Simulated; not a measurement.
Two free-standing sheets computed with a plane-wave code: PdS2 (1T monolayer, relaxed with r2SCAN, a = 3.513 Å); PtSe2 (1T monolayer, relaxed with r2SCAN, a = 3.703 Å). Levels count from the vacuum; they are Kohn-Sham or hybrid levels of free sheets, without interface dipoles, strain from stacking or quasiparticle shifts. The cells were built from prototypes, so some may not be known phases; no magnetic order is allowed.

| level | PdS2 valence top (eV) | PdS2 conduction bottom (eV) | PtSe2 valence top (eV) | PtSe2 conduction bottom (eV) |
| --- | --- | --- | --- | --- |
| r2SCAN | -6.58 | -5.20 | -5.96 | -4.37 |
| HSE06 | -6.80 | -5.01 | -6.13 | -4.19 |
| HSE06+SOC | -6.75 | -5.01 | -5.91 | -4.16 |
| PBE0 | -7.15 | -4.72 | -6.46 | -3.90 |

Question: Work out the band offsets of the pair with HSE06+SOC.

Answer: Valence offset: -5.91 − (-6.75) = 0.84 eV, with PtSe2 on top. Conduction offset: |-5.01 − (-4.16)| = 0.85 eV, with PdS2 lower.

Question: Which type of alignment is that, and where do carriers collect?

Answer: Type II: holes collect in PtSe2 and electrons in PdS2, across an interlayer gap of -5.01 − (-5.91) = 0.90 eV. All levels in the table give this type.

Question: What is the lattice mismatch?

Answer: (3.703 − 3.513)/3.513 = +5.4 %, so a stack forms a moiré pattern or strains both layers.

Question: Do the edges of PtSe2 straddle the water redox levels at pH 0, −4.44 and −5.67 eV?

Answer: The conduction bottom, -4.16 eV, lies 0.28 eV above H⁺/H₂, and the valence top, -5.91 eV, 0.24 eV below O₂/H₂O: yes, before overpotentials and solvation.

Only the levels marked +SOC include spin-orbit coupling.

Where an edge lies off the special points, it is a point of the mesh or the k point where a search put PBE's edge or least direct gap, reused for the other functionals, whose own edges may lie a little apart.

The meshes of the hybrids are coarse, so their gaps aren't converged to the digits shown.

Timing: 14 timed runs behind this (inputs of 3 atoms) needed 4.6 s to 2.6 min of wall time each (median 30 s), on 2 threads of AMD EPYC 7R13 (Zen 3), plus one NVIDIA H100 GPU for 10 of the runs. Among them: PBE band structure (2 runs), 4.6 to 7.6 s each on 2 threads; PBE relaxation (2 runs), 20 to 25 s each on one NVIDIA H100 GPU, with 2 threads; r2SCAN relaxation (2 runs), 12 to 34 s each on one NVIDIA H100 GPU, with 2 threads; HSE06 single point (2 runs), 50 to 66 s each on one NVIDIA H100 GPU, with 2 threads. This isn't a like-for-like benchmark. The hosts were shared, and the program was a development build.
